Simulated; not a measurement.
The calculation used an electronic-structure code, DFT PBE, scalar-relativistic, plane waves, PAW. Settings: cutoff 420 eV, Γ-centred meshes spaced at most about 0.3 Å⁻¹, and about 0.25 Å⁻¹ or finer for metals (2π included), Gaussian smearing. No spin polarisation.

All energies are static (0 K, no zero-point motion).

Two forms of Al₂VN₃ were relaxed alike.

A.

```yaml
crystal:
  lattice:
    - [2.85811, 0.00000, 0.00000]
    - [-1.42906, 2.47520, 0.00000]
    - [0.00000, 0.00000, 7.22779]
  atoms:
    - { symbol: Al, position: [0.33333, 0.66667, 0.33678] }
    - { symbol: Al, position: [0.66667, 0.33333, 0.66322] }
    - { symbol: V, position: [0.00000, 0.00000, 0.00000] }
    - { symbol: N, position: [0.33333, 0.66667, 0.82095] }
    - { symbol: N, position: [0.66667, 0.33333, 0.17905] }
    - { symbol: N, position: [0.00000, 0.00000, 0.50000] }
```

B.

```yaml
crystal:
  lattice:
    - [1.41844, 0.81894, 7.30951]
    - [-1.41844, 0.81894, 7.30951]
    - [0.00000, -1.63788, 7.30951]
  atoms:
    - { symbol: Al, position: [0.49675, 0.49675, 0.49675] }
    - { symbol: Al, position: [0.05615, 0.05615, 0.05615] }
    - { symbol: V, position: [0.61184, 0.61184, 0.61184] }
    - { symbol: N, position: [0.21908, 0.21908, 0.21908] }
    - { symbol: N, position: [0.33821, 0.33821, 0.33821] }
    - { symbol: N, position: [0.77790, 0.77790, 0.77790] }
```

**Question.** Which is lower in energy, and by how much?

**Answer.** B is lower, by 63 meV/atom. A has Al and V ordered on rock salt sites, space group P-3m1 (No. 164), 8.5 Å³/atom and no gap on its mesh; B has space group R3m (No. 160), 8.5 Å³/atom and a gap of 1.16 eV. In A, Al has 6 N at 2.01–2.03 Å, 9 Al at 2.86–2.88 Å and 3 V at 2.94 Å; V is surrounded by 6 N at 2.10 Å, 6 V at 2.86 Å and 6 Al at 2.94 Å; N on a site of symmetry 3m has 3 Al at 2.01 Å and 3 V at 2.10 Å; 1 more site not described. In B, around Al on its first site lie 6 N at 2.00–2.04 Å and 1 V at 2.52 Å; V has 6 N at 2.09–2.10 Å, 1 Al at 2.52 Å, 6 V at 2.84 Å and 3 Al at 2.93 Å; N on its first site has 3 Al at 2.04 Å and 3 V at 2.09 Å; 3 more sites not described. Origin: A, invented; B, invented, then shaken at random and relaxed again. Shaken at random and relaxed again, A falls into a cell with Al and V ordered on rock salt sites, space group P2_1/m (No. 11), 8 meV/atom lower, so it is a saddle point or a shallow minimum.

Kohn–Sham gaps at this level usually fall short of measured ones. Cells without such a test can be saddle points.
